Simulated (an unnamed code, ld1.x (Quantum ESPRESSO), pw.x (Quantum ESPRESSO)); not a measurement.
## lithium (Li): does the TM potential hold in the solid?

* Element: Li (Z = 3)
* Generator: ld1.x (Quantum ESPRESSO) 7.5
* Type: norm-conserving Troullier–Martins (Kleinman–Bylander form)
* Functional: PBE
* Relativity: scalar-relativistic
* Frozen core: [He]
* Valence charge: 1
* Reference configuration: 2s0 2p1
* Partial waves: 2s (bound, empty): rc 2.50 bohr; 2p (bound): rc 4.20 bohr
* Local potential: the p channel
* Core correction: Bessel-smoothed model core inside 1.95 bohr

Atomic tests: cutoffs needed: 6 Ry and 6 Ry (the cutoffs (Ry, on a coarse ladder) from which the occupation-weighted sum of valence levels, in a spherical-Bessel basis at the reference potential, stays within 10 and 1 mRy of its value at 400 Ry); ghost test: no extra level below or beside the all-electron valence levels (s, p, d, f tested) (spherical-Bessel basis up to 400 Ry, 20 bohr box); largest excitation error: -5.6 meV (all-electron minus pseudo) for 2s1 2p0, out of 2 test configurations.

Crystal test: sc Li in pw.x 7.5, no spin, 12³ k-points, Fermi–Dirac smearing 0.01 Ry, cutoffs 50/200 Ry. The lattice is a test structure that the element need not adopt, and mesh and smearing are coarse.

pw.x input:

```
&control
  calculation='scf', prefix='x', pseudo_dir='./', outdir='./tmp', tstress=.true., disk_io='none'
/
&system
  ibrav=0, nat=1, ntyp=1, ecutwfc=50, ecutrho=200, nbnd=7,
  occupations='smearing', smearing='fd', degauss=0.01
/
&electrons
  conv_thr=1e-09, mixing_beta=0.4, electron_maxstep=70
/
ATOMIC_SPECIES
Li 1.0 Li.UPF
CELL_PARAMETERS angstrom
  2.74076239 0.00000000 0.00000000
  0.00000000 2.74076239 0.00000000
  0.00000000 0.00000000 2.74076239
ATOMIC_POSITIONS crystal
Li 0.0000 0.0000 0.0000
K_POINTS automatic
12 12 12 0 0 0
```

```bash
pw.x < Li.scf.in > Li.scf.out
```

**Question.** How does the run end?

**Answer.** It converges; the pressure is -0.51 GPa against -0.06 GPa from all-electron LAPW. The largest radius (4.20 bohr) exceeds half the bond length (2.59 bohr), so the spheres overlap, which is one possible source of error among others. This is a poor potential for the solid. The log shows:

```
Message from routine setup:
     using ibrav=0 with symmetry is DISCOURAGED, use correct ibrav instead
     lattice parameter (alat)  =       5.1793  a.u.
     unit-cell volume          =     138.9347 (a.u.)^3
     number of electrons       =         1.00
     number of Kohn-Sham states=            7
     kinetic-energy cutoff     =      50.0000  Ry
     charge density cutoff     =     200.0000  Ry
     scf convergence threshold =      1.0E-09
     Exchange-correlation= PBE
     number of k points=    84  Fermi-Dirac smearing, width (Ry)=  0.0100
     iteration #  1     ecut=    50.00 Ry     beta= 0.40
     total energy              =      -0.63971329 Ry
     estimated scf accuracy    <       0.00063152 Ry
     iteration #  2     ecut=    50.00 Ry     beta= 0.40
     total energy              =      -0.63973656 Ry
     estimated scf accuracy    <       0.00022191 Ry
     iteration #  3     ecut=    50.00 Ry     beta= 0.40
     total energy              =      -0.63974130 Ry
     estimated scf accuracy    <       0.00000031 Ry
     iteration #  4     ecut=    50.00 Ry     beta= 0.40
     total energy              =      -0.63974134 Ry
     estimated scf accuracy    <          1.3E-09 Ry
     iteration #  5     ecut=    50.00 Ry     beta= 0.40
     the Fermi energy is     0.3958 ev
!    total energy              =      -0.63974134 Ry
     estimated scf accuracy    <          1.9E-11 Ry
     smearing contrib. (-TS)   =      -0.00188737 Ry
     The total energy is F=E-TS. E is the sum of the following terms:
     one-electron contribution =       0.40738338 Ry
     hartree contribution      =       0.00105151 Ry
     xc contribution           =      -0.49847296 Ry
     ewald contribution        =      -0.54781589 Ry
     convergence has been achieved in   5 iterations
          total   stress  (Ry/bohr**3)                   (kbar)     P=       -5.13
     Message from routine punch:
     Nothing written, as per user request (disk_io='none')
```

Time and hardware: one of the runs behind this took 0.36 s of wall time on one thread of Arm Neoverse V2. The machine was shared, so the time is rough.
